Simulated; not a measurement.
# How the conductance of Zr/AlN/Zr changes with thickness, part 3 of 7

How fast does the current through Zr/AlN/Zr fall with each added layer? Both electrodes are Zr hcp(0001); the barrier is AlN zinc blende(111) (whole bilayers). In the first transport cell, after relaxation, the nearest pair of electrode and barrier is Zr–N at 2.11 Å, along the normal, at the lower face and Zr–Al at 3.28 Å, at a slant, at the upper one. All share a net of side 3.171 Å, which strains the lower electrode by -1.8 % and the barrier by +1.9 %, against typed lattice constants near PBE's. The first steps treat the bulk electrodes alone.

PBE DFT, plane waves, PAW files (the session's first sound run).

So far. Step 3 (Relaxing the interfaces): The largest force component on a free atom ends at 0.019 eV/Å. At one or more of this run's solves the program warned of density in the dipole ramp over its bound, where dipole, forces and levels can be off.

## 4. The open system: T(E)

This step: PBE DFT, plane waves, PAW files; ballistic transmission by layer matching between semi-infinite leads.

System of this step: Zr/AlN/Zr. The cell holds 28 atoms: 22 Zr, 3 N and 3 Al. Cell: a = 3.171 Å, b = 3.171 Å, c = 77.275 Å, α = 90.0°, β = 90.0°, γ = 120.0°. Regions: left electrode, 11 atoms (11 Zr); barrier, 6 atoms (3 N and 3 Al); right electrode, 11 atoms (11 Zr). Vacuum lies along c.

The relaxed core is set between ideal electrode layers (this cell holds 6 atomic planes between the electrodes; where that differs from the relaxed slab, whole periods were copied in or cut out without a new relaxation), which the solver continues as semi-infinite leads. A wide energy window on a coarse mesh (12×12) shows where the Fermi level lies against the barrier's bands; the projected density of states shows how far the metals' states reach in.

Contents of input.yaml:

```yaml
crystal:
  lattice:
    - [3.171, 0.0, 0.0]
    - [-1.5855, 2.7461665554, 0.0]
    - [0.0, 0.0, 77.2753246318]
  atoms:
    - { symbol: Zr, position: [0.33333333, 0.66666667, 0.0905851905] }
    - { symbol: Zr, position: [0.0, 0.0, 0.124622466] }
    - { symbol: Zr, position: [0.33333333, 0.66666667, 0.1586597416] }
    - { symbol: Zr, position: [0.0, 0.0, 0.1926970171] }
    - { symbol: Zr, position: [0.33333333, 0.66666667, 0.2267342927] }
    - { symbol: Zr, position: [0.0, 0.0, 0.2607715682] }
    - { symbol: Zr, position: [0.33333333, 0.66666667, 0.2948088438] }
    - { symbol: Zr, position: [0.0, 0.0, 0.3288461194] }
    - { symbol: Zr, position: [0.33333333, 0.66666667, 0.3628833949] }
    - { symbol: Zr, position: [0.0, 0.0, 0.3969206705] }
    - { symbol: Zr, position: [0.33333333, 0.66666667, 0.4334133167] }
    - { symbol: "N", position: [0.33333333, 0.66666667, 0.4607771692] }
    - { symbol: Al, position: [0.66666667, 0.33333333, 0.4684930493] }
    - { symbol: "N", position: [0.66666667, 0.33333333, 0.4931385623] }
    - { symbol: Al, position: [0.0, 0.0, 0.5012379876] }
    - { symbol: "N", position: [0.0, 0.0, 0.5258884095] }
    - { symbol: Al, position: [0.33333333, 0.66666667, 0.5346483286] }
    - { symbol: Zr, position: [0.66666667, 0.33333333, 0.5698786971] }
    - { symbol: Zr, position: [0.33333333, 0.66666667, 0.6030793295] }
    - { symbol: Zr, position: [0.66666667, 0.33333333, 0.6371166051] }
    - { symbol: Zr, position: [0.33333333, 0.66666667, 0.6711538806] }
    - { symbol: Zr, position: [0.66666667, 0.33333333, 0.7051911562] }
    - { symbol: Zr, position: [0.33333333, 0.66666667, 0.7392284318] }
    - { symbol: Zr, position: [0.66666667, 0.33333333, 0.7732657073] }
    - { symbol: Zr, position: [0.33333333, 0.66666667, 0.8073029829] }
    - { symbol: Zr, position: [0.66666667, 0.33333333, 0.8413402584] }
    - { symbol: Zr, position: [0.33333333, 0.66666667, 0.875377534] }
    - { symbol: Zr, position: [0.66666667, 0.33333333, 0.9094148095] }
kpoints:
  mp_grid: { grid: [12, 12, 1] }
scf:
  occupations: { method: fermi_dirac, width: 0.1 }
  max_iter: 150
hamiltonian:
  xc: pbe
output:
  transmission:
    kmesh: [12, 12]
    e_range: [-2.5, 2.5]
    de: 0.1
    leads: [[4, 6], [22, 24]]
  dos: { projected: true, e_range: [-6, 5], de: 0.05 }
  write_potential: true
  write_density: true
  volumetric_format: npy
  elf: true
```

The run is started by

```
dft run input.yaml --threads 4 --pin off --max-ram 12288MiB --backend cpu --events-out ev --progress --plain --runs-dir out
```

Numbers of over 12 decimals in the logs are rounded to 6 here.

The program printed:

```text
[...]
Crystal: 28 atoms, lattice volume = 672.921 Å³
Basis set: ecut = 420 eV, 13123 PW (Γ)
Bands: 173, of which v1, the nominal top of the filled ones, is band 144 counted from 1 (143 counted from 0)
Symmetry: 6 space group operations
[...]
k-points: 19 of 144 (time reversal used)
[...]
SCF iter   1: F=—  HF=-94814.449855 eV  |F-HF|=—  |Δ(HF+E_count)|=         —  Δρ=7.20e-3  dr2=3.99e1  ethr=1.77e-3  ⟨swp⟩=7.8  Hψ=13520  notcnv=0
[...]
SCF iter   9: F=-94814.245587 eV  HF=-94814.245587 eV  |F-HF|=1.59e-9  |Δ(HF+E_count)|=   8.75e-8  Δρ=1.49e-6  dr2=2.98e-8  ethr=3.47e-11  ⟨swp⟩=11.7  Hψ=8782  notcnv=0
SCF 1 converged in 9 iterations: F = -94814.245587 eV  dr2 = 2.98e-8
[...]
transmission: 141 of 1406 steps passed
transmission: 282 of 1406 steps passed
[...]
transmission: 1406 of 1406 steps passed
WARN: The output density's exchange-correlation potential varies sharply where the density is thin. Do not read a vacuum level from v_tot or v_xc, or from such a field of the output density. On a cell that repeats whose density bears no net charge and no dipole along the vacuum's axis use v_es (v_loc + v_h of the components); under efield.dipole_correction with no amplitude use v_es + v_field, which holds any externa [...]
SCF converged after 9 iterations
Free energy (F): -94814.245587 eV
[...]
Internal energy: -94813.328122 eV  (E = F + TS)
E sigma→0 (E₀):  -94813.786855 eV
Entropy (-TS):   -0.917465 eV (-32.767 meV/atom)
Fermi energy:    10.898051 eV
[...]
--- Band table (eV; the first three rows and the last of 19) ---
  k-point 0: bands = [... 140 lower, 11.5719, 11.5735, 11.6512, 11.7710, 11.7710, 11.7729, 11.7729, 11.7734, ... 25 higher]
  k-point 1: bands = [... 140 lower, 11.3344, 11.3360, 11.3934, 11.4382, 11.4570, 11.5654, 11.5694, 11.5797, ... 25 higher]
  k-point 2: bands = [... 140 lower, 10.8992, 10.9984, 11.0044, 11.0116, 11.0981, 11.1203, 11.1495, 11.2167, ... 25 higher]
  k-point 18: bands = [... 140 lower, 10.2112, 10.2118, 10.6944, 10.9022, 10.9379, 10.9384, 10.9491, 10.9491, ... 25 higher]
--- Transmission ---
  basis      : 85 plane waves across, 74 finite elements along
  points     : 19, standing for a mesh of 12 x 12
  energies   : 51 from -2.500000 to 2.500000 eV about the Fermi level, 0.100000 eV apart; the leads are filled to 0.000000 eV, and channels, transmission and decay are at 0.000000 eV
  crystal 0  : Zr2, at the sites [4, 6], period 5.2605 Å, over 26.30 Å; its Hamiltonian steps by up to 63.8 meV: too much for a lead, lay more layers or, if its atoms are ordered, name the step of that order
    offset         : up to 0.0000 Å between an atom of the period and one for which it stands
    channels       : 7.013889e-1 a spin
    conductance    : none, the energies end too early or step too widely for 300 K: set another output.transmission.e_range or a lower de, or, where they end at an eighth of basis.ecutwfc, a higher one
    slowest decay  : 0.0505 /Å at (0.3333, 0.1667)
[...]
channels       : 6.180556e-1 a spin
[...]
slowest decay  : 0.0063 /Å at (0.1667, 0.1667)
  junction   : crystal 0 to crystal 1, 19.53 to 53.88 Å
    transmission   : 9.567083e-4 a spin
[...]
```

Wall time 3.6 min (4 threads of Arm Neoverse V2, shared host); peak memory 3.8 GiB; 12 min of CPU time.

Reading the cycles: dr2 is the Hartree energy of the density residual (eV), the measure of convergence; HF is the Harris–Foulkes estimate of the energy, which meets the free energy F at convergence.

Numbers from this step:

```
free energy                                         : -94814.2456 eV
Fermi energy                                        : 10.90 eV
level to which the leads are filled                 : 0 eV from the Fermi level
transmission at the Fermi level (a spin, zone mean) : 9.57e-4
channels of the lower lead                          : 0.7014
channels of the upper lead                          : 0.6181
potential step in the lower lead                    : 63.8 meV
potential step in the upper lead                    : 32.1 meV
```

One spin. Transmission, zone mean against energy, zero at the Fermi level:

```tsv
energy (eV)	transmission, zone mean
-2.50	0.110
-2.30	0.0245
-2.20	0.0169
-2.00	0.00533
-1.80	0.00233
-1.60	0.00112
-1.50	0.00277
-1.30	0.0189
-1.20	0.0466
-1.10	0.0147
-0.90	0.0169
-0.80	0.0137
-0.60	0.00893
-0.40	0.00651
-0.30	0.00448
-0.10	0.00145
0.00	9.6e-4
0.10	0.00134
0.30	0.00475
0.40	0.00983
0.60	0.0340
0.80	0.0148
0.90	0.0231
1.10	0.0380
1.30	0.0165
1.50	0.0474
1.60	0.114
1.80	0.0706
2.00	0.0200
2.20	0.00203
2.30	0.00140
2.50	0.00133
```

One spin. The open channels, zone mean by energy, zero at the Fermi level:

```tsv
energy (eV)	lower lead	upper lead
-2.50	0.979	1.02
-2.30	0.708	0.792
-2.20	0.729	0.708
-2.00	0.785	0.785
-1.80	0.743	0.743
-1.60	0.535	0.535
-1.50	0.701	0.701
-1.30	0.812	0.771
-1.10	0.993	0.993
-0.90	1.44	1.44
-0.80	1.27	1.27
-0.60	1.35	1.35
-0.40	0.729	0.729
-0.30	0.646	0.646
-0.10	0.576	0.576
0.00	0.701	0.618
0.10	1.21	1.21
0.30	1.31	1.39
0.40	1.14	1.14
0.60	1.35	1.35
0.80	1.11	1.11
0.90	1.03	1.03
1.10	1.14	1.18
1.30	0.931	0.931
1.50	1.24	1.24
1.60	1.15	1.15
1.80	1.16	1.16
2.00	1.12	1.12
2.20	1.08	1.08
2.30	1.03	0.993
2.50	1.20	1.20
```

Transmission over k1 and k2. At 0.0000 eV from the Fermi level.

Ten even steps from '_' (0.00 × 1e-3) to '@' (7.72 × 1e-3):
```
________________::::::::
__________________::__::
::________________::::::
________::##::________::
________##@@@@##________
________::@@::@@::______
__________##@@@@##______
__::________::##::______
::::::::________________
__::__::________________
__::::::::______________
______::__________::____
```
Columns: k1 (b1) from -0.5 to 0.417; rows upwards: k2 (b2) from -0.5 to 0.417.

Open channels of the lower lead over k1 and k2. At 0.0000 eV from the Fermi level.

Values, 12 rows by 12 columns:
```
0.00 0.00 0.00 0.00 0.00 0.00 0.00 0.00 2.00 2.00 2.00 2.00
0.00 0.00 0.00 0.00 2.00 0.00 0.00 0.00 0.00 2.00 0.00 2.00
2.00 0.00 0.00 0.00 0.00 0.00 0.00 0.00 0.00 2.00 2.00 2.00
0.00 0.00 2.00 0.00 2.00 2.00 2.00 0.00 2.00 0.00 0.00 2.00
0.00 0.00 0.00 0.00 2.00 2.00 2.00 2.00 0.00 0.00 0.00 0.00
1.00 0.00 0.00 0.00 2.00 2.00 2.00 2.00 2.00 0.00 0.00 0.00
0.00 0.00 0.00 0.00 0.00 2.00 2.00 2.00 2.00 0.00 0.00 0.00
0.00 2.00 0.00 0.00 2.00 0.00 2.00 2.00 2.00 0.00 2.00 0.00
2.00 2.00 2.00 2.00 0.00 0.00 0.00 0.00 0.00 0.00 0.00 0.00
0.00 2.00 0.00 2.00 0.00 0.00 0.00 0.00 2.00 0.00 0.00 0.00
0.00 2.00 2.00 2.00 2.00 0.00 0.00 0.00 0.00 0.00 0.00 0.00
1.00 0.00 0.00 2.00 0.00 0.00 1.00 0.00 0.00 2.00 0.00 0.00
```
Columns: k1 (b1) from -0.5 to 0.417; rows upwards: k2 (b2) from -0.5 to 0.417.

Projected DOS an atom over height of the atomic layer and energy from the Fermi level. Layers: Zr Zr Zr Zr Zr Zr Zr Zr Zr Zr Zr N Al N Al N Al Zr Zr Zr Zr Zr Zr Zr Zr Zr Zr Zr; projections on atoms miss part of the total, and the computed bands can run out at the top of the range; a column is the mean of 2 neighbouring layers, the last of those left over.

Values in states/eV, 22 rows by 14 columns, each cell a mean:
```
1.84 1.67 1.79 1.80 1.58 0.71 0.05 0.04 0.91 1.47 1.77 1.73 1.66 1.85
1.61 1.08 0.93 0.93 0.96 0.62 0.04 0.03 0.51 0.94 0.99 0.98 1.07 1.59
1.30 0.73 0.66 0.68 0.96 0.43 0.04 0.08 0.79 1.05 0.71 0.64 0.72 1.28
1.33 1.43 1.55 1.48 1.60 0.57 0.04 0.09 0.73 1.18 1.42 1.52 1.42 1.32
1.62 1.62 1.48 1.58 1.48 0.62 0.05 0.18 0.89 1.39 1.53 1.53 1.63 1.65
1.32 1.21 1.27 1.20 1.18 0.53 0.04 0.19 1.08 1.49 1.27 1.25 1.22 1.34
0.91 0.97 1.01 1.02 0.93 0.37 0.02 0.08 0.70 0.98 1.02 1.02 0.97 0.91
1.03 1.01 0.98 1.00 1.18 0.49 0.02 0.04 0.44 0.92 1.00 0.97 1.01 1.02
1.36 1.42 1.45 1.45 1.42 0.69 0.10 0.21 0.58 1.44 1.45 1.45 1.41 1.36
1.22 1.24 1.23 1.22 1.25 0.68 0.31 0.47 0.63 1.30 1.26 1.24 1.24 1.22
0.90 1.05 1.03 1.04 0.96 0.47 0.73 0.69 0.46 1.09 0.95 1.00 1.01 0.86
0.55 0.90 0.91 0.91 0.63 0.83 0.95 0.75 0.37 0.80 0.96 0.93 0.95 0.60
0.31 0.35 0.35 0.35 0.36 1.05 0.91 0.54 0.24 0.35 0.34 0.34 0.35 0.31
0.22 0.28 0.29 0.29 0.25 0.82 0.86 0.84 0.24 0.24 0.28 0.28 0.27 0.21
0.17 0.18 0.19 0.18 0.19 0.88 0.66 0.70 0.23 0.19 0.18 0.19 0.19 0.17
0.14 0.17 0.16 0.17 0.18 0.94 0.79 0.69 0.25 0.16 0.17 0.17 0.17 0.14
0.11 0.11 0.12 0.12 0.11 0.48 0.30 0.33 0.12 0.12 0.12 0.12 0.11 0.11
0.08 0.09 0.08 0.09 0.09 0.41 0.34 0.42 0.14 0.10 0.08 0.08 0.09 0.08
0.05 0.10 0.10 0.10 0.08 0.52 0.44 0.39 0.14 0.08 0.10 0.10 0.10 0.05
0.02 0.06 0.05 0.06 0.03 0.52 0.48 0.41 0.16 0.03 0.05 0.05 0.06 0.02
0.00 0.01 0.01 0.01 0.01 0.32 0.30 0.30 0.18 0.01 0.01 0.01 0.01 0.00
0.00 0.00 0.00 0.00 0.00 0.15 0.22 0.38 0.18 0.00 0.00 0.00 0.00 0.00
```
Columns: height of the atomic layer (Å) from 8.32 to 69.0 (not evenly spaced); rows upwards: energy from the Fermi level (eV) from -6 to 0.45.

Electrostatic potential energy in the ca plane at fractional y = 0.667, with atoms of Zr and N and Al within 0.2 Å of it. With pseudopotentials it is smooth inside the atoms' cores, unlike the true potential.

Ten even steps from '0' (-56 eV) to '9' (13 eV), each cell a mean:
```
99999987778999999999998889999888999999999998
99999987778999999999998889999888999999999998
77899998889999877899999899999989999998899998
22589999999998532589877899999999999877789999
00169999999997200168511699999999999778878999
00168999999996200168501699999999998778878999
21479999999998521479866899999999999877779999
77899998889999877899999999999999999988899999
```
Columns run along c (16.0 Å, from fractional 0.36 to 0.57 of the cell; values clipped at the 3rd and 97th percentile), rows up along a (3.2 Å). Atoms in or near the plane, at fractional coordinates: Zr at (0.36, 0.33), Zr at (0.43, 0.33), N at (0.46, 0.33), Al at (0.53, 0.33).

ELF in the ca plane at fractional y = 0.667, with atoms of Zr and N and Al within 0.2 Å of it. It is the smooth field of the valence electrons, not physical close to the nuclei.

Ten even steps from '0' (0.03) to '9' (0.93), each cell a mean:
```
11232113689841256764222113431233211232124311
11222114689841256764112113431243212342134411
14677412467631246764344212221221232122112212
27888620122210124421378632233314787413332233
48547730000000011000399865566327737723666665
48537730000000011000399865566327626723666665
37888720012210123310388742234314888413433334
15777411356631246763345311211221343122112112
```
Columns run along c (16.0 Å, from fractional 0.45 to 0.66 of the cell), rows up along a (3.2 Å). Atoms in or near the plane, at fractional coordinates: N at (0.46, 0.33), Al at (0.53, 0.33), Zr at (0.60, 0.33).

Valence density in the ca plane at fractional y = 0.667, with atoms of Zr and N and Al within 0.2 Å of it. It is the smooth field of the valence electrons, not physical close to the nuclei.

Ten steps, logarithmic in the rise over the least value, from '0' (0.1 e/Å³) to '9' (3.9 e/Å³), each cell a mean:
```
12333223455532345543211245654323333322356543
12232223456542345543211246654323333222356643
23454322344432234443222234543333555332345533
46776421122211123332233233333346898633333333
67998530001100012100233333333358999853333333
68998630000000012100233333333358999853333333
46787521122211123322233333333346898643333333
34555322344432234443222234443334565432344433
```
Columns run along c (16.0 Å, from fractional 0.45 to 0.66 of the cell), rows up along a (3.2 Å). Atoms in or near the plane, at fractional coordinates: N at (0.46, 0.33), Al at (0.53, 0.33), Zr at (0.60, 0.33).

At the Fermi level the transmission is 9.6e-4, as a zone mean for one spin on this coarse mesh. At the Fermi level the layers of this cell's barrier hold from 0.013 to 0.15 states an eV and atom. In the worse lead the potential repeats within 64 meV, which the program flags as too much for a lead, so G carries that doubt.

[end of part 3 of 7]

[Logs are printed without paths, hosts, clocks, repeated set-up lines and the standing remarks that a program may print on its own settings, such as how far it seeks lower states.]

[Hosts, paths, dates, database ids (printed as entryN), source tags and the programs' standing remarks are cut or masked in the printed files.]
